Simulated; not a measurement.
# Equation of state of gold, omega (AlB2-type)

Level of theory: DFT, r2SCAN, plane waves (500 eV) with PAW, scalar-relativistic. The PAW files were generated under PBE, with cores re-solved for the functional.

The cell is scaled uniformly from the relaxed one, with fractional coordinates and shape fixed. Energies are extrapolated to zero smearing, pressures are those at the given smearing. Magnetic state: spin not included.

```json
{"V (Å³/atom)": "15.768", "E − E₀ (meV/atom)": "157.3", "P (GPa)": "27.06"}
{"V (Å³/atom)": "16.485", "E − E₀ (meV/atom)": "63.1", "P (GPa)": "15.54"}
{"V (Å³/atom)": "17.202", "E − E₀ (meV/atom)": "14.3", "P (GPa)": "6.72"}
{"V (Å³/atom)": "17.918", "E − E₀ (meV/atom)": "0.0", "P (GPa)": "0.00"}
{"V (Å³/atom)": "18.635", "E − E₀ (meV/atom)": "12.0", "P (GPa)": "-5.09"}
{"V (Å³/atom)": "19.352", "E − E₀ (meV/atom)": "43.8", "P (GPa)": "-8.95"}
{"V (Å³/atom)": "20.069", "E − E₀ (meV/atom)": "90.6", "P (GPa)": "-11.85"}
```

Fit a third-order Birch-Murnaghan equation.

V₀ = 17.92 Å³/atom, B₀ = 146 GPa, B₀′ = 5.9.

Time and hardware: 7 timed runs behind this (r2SCAN equation of state; inputs of 3 atoms) took 17 to 38 s of wall time each (median 27 s), on one thread of Intel Xeon Platinum 8259CL (Skylake/Cascade Lake). The hosts were shared with other jobs. The program was a development build.
